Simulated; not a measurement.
Theory: DFT PBE, scalar-relativistic, plane waves, PAW, and for the lanthanide a 4f-in-core norm-conserving potential. Several structures of SmHg3O were relaxed, and the powder pattern of one of them was computed from 10° to 70° in 2θ (λ = 1.5406 Å; lines under 1 % are left out).

Cu Kα1 powder pattern (kinematic, no thermal factors).
```json
{"2θ (°)": "18.12", "relative intensity": "2"}
{"2θ (°)": "31.65", "relative intensity": "100"}
{"2θ (°)": "36.71", "relative intensity": "56"}
{"2θ (°)": "41.23", "relative intensity": "1"}
{"2θ (°)": "52.89", "relative intensity": "39"}
{"2θ (°)": "62.96", "relative intensity": "44"}
{"2θ (°)": "66.11", "relative intensity": "13"}
```

**Question.** Which structure gives it?
A.

Space group P6mm (No. 183). a = 5.159 Å, b = 5.159 Å, c = 7.399 Å, α = 90.00°, β = 90.00°, γ = 120.00°
```json
{"atom": "Sm", "site": "1a", "symmetry": "6mm", "x": "0.0000", "y": "0.0000", "z": "0.1056"}
{"atom": "Hg", "site": "1a", "symmetry": "6mm", "x": "0.0000", "y": "0.0000", "z": "0.5416"}
{"atom": "Hg", "site": "2b", "symmetry": "3m.", "x": "0.3333", "y": "0.6667", "z": "0.2925"}
{"atom": "O", "site": "1a", "symmetry": "6mm", "x": "0.0000", "y": "0.0000", "z": "0.8381"}
```

B.

Space group Pm-3m (No. 221). a = 4.892 Å, b = 4.892 Å, c = 4.892 Å, α = 90.00°, β = 90.00°, γ = 90.00°
| atom | site | symmetry | x | y | z |
| --- | --- | --- | --- | --- | --- |
| Sm | 1b | m-3m | 0.5000 | 0.5000 | 0.5000 |
| Hg | 3d | 4/mm.m | 0.5000 | 0.0000 | 0.0000 |
| O | 1a | m-3m | 0.0000 | 0.0000 | 0.0000 |

C.

Space group P4/mmm (No. 123). a = 4.346 Å, b = 4.346 Å, c = 9.388 Å, α = 90.00°, β = 90.00°, γ = 90.00°
```tsv
atom	site	symmetry	x	y	z
Sm	1d	4/mmm	0.5000	0.5000	0.5000
Hg	1b	4/mmm	0.0000	0.0000	0.5000
Hg	2g	4mm	0.0000	0.0000	0.2143
O	1a	4/mmm	0.0000	0.0000	0.0000
```

**Answer.** B. Its strongest line, at 2θ = 31.65°, has d = λ/(2 sin θ) = 2.825 Å and is the (1 1 1) reflection of the conventional Pm-3m cell with a = 4.892 Å. The others have their strongest lines at 12.0° (A); 29.0° (C).

The cells needn't be stable.

The lanthanide is trivalent by construction, without f bands, f moments or other valences.
